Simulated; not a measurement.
Method: DFT PBE, scalar-relativistic, plane waves, PAW. All cells share a 420 eV cutoff and Γ-centred k meshes spaced about 0.3 Å⁻¹ or finer (0.25 for metals, 2π included). No spin polarisation in the final relaxations.

Temperature and zero-point effects are left out. All come from trial cells, and lower structures may exist.

**Question.** Which of these relaxed structures of Lu2SiO is the lowest in energy?
A.

```
CELL_PARAMETERS angstrom
-2.68727 2.68727 5.05910
2.68727 -2.68727 5.05910
2.68727 2.68727 -5.05910
ATOMIC_POSITIONS crystal
Lu 0.47900 0.97900 0.50000
Lu 0.02100 0.52100 0.50000
Lu 0.72900 0.72900 0.00000
Lu 0.27100 0.27100 0.00000
Si 0.75000 0.25000 0.50000
Si 0.00000 0.00000 0.00000
O 0.25000 0.75000 0.50000
O 0.50000 0.50000 0.00000
```

B.

```
CELL_PARAMETERS angstrom
4.54201 0.00000 0.00000
0.00000 4.54201 0.00000
0.00000 0.00000 3.74467
ATOMIC_POSITIONS crystal
Lu 0.50000 0.00000 0.00000
Lu 0.00000 0.50000 0.00000
Si 0.50000 0.50000 0.50000
O 0.00000 0.00000 0.00000
```

C.

```
CELL_PARAMETERS angstrom
5.61454 0.00000 0.00000
0.00000 3.77038 0.00000
0.00000 0.00000 6.57674
ATOMIC_POSITIONS crystal
Lu 0.25000 0.50000 0.36472
Lu 0.75000 0.50000 0.63528
Lu 0.75000 0.00000 0.21954
Lu 0.25000 0.00000 0.78046
Si 0.00000 0.50000 0.00000
Si 0.50000 0.50000 0.00000
O 0.00000 0.00000 0.50000
O 0.50000 0.00000 0.50000
```

**Answer.** B. It has space group P4/mmm (No. 123); the next, C, with space group Pmma (No. 51), lies 67 meV/atom higher. Counting Lu or Si atoms around O (for each partner element, those within 1.25 times its shortest distance or 1.15 times the sum of covalent radii, where it is the nearest in units of that sum or under 1.3), the lowest has O 4 and the next has O 6.

The P4/mmm cell has imaginary phonons, to 38i cm⁻¹ on its k mesh, which in a cell without a gap can be an artefact. Without a clear test, and held by symmetry: Pmma and I4_1/amd. Some structure types and database cells were kept out of the candidates from the start, so a known form may be missing.

Cost: 6 of the runs behind this (PBE cell relaxation; inputs of 4 to 8 atoms) took 24 s to 12 min of wall time each (median 92 s), on one thread of Intel Xeon Platinum 8375C (Ice Lake). Launch command: `dft run input.yaml --threads 1 --pin off --max-ram 2560MiB --backend cpu --events-out ev --progress --plain --runs-dir out`. The hosts were shared, so the times are rough. The program was a development build.
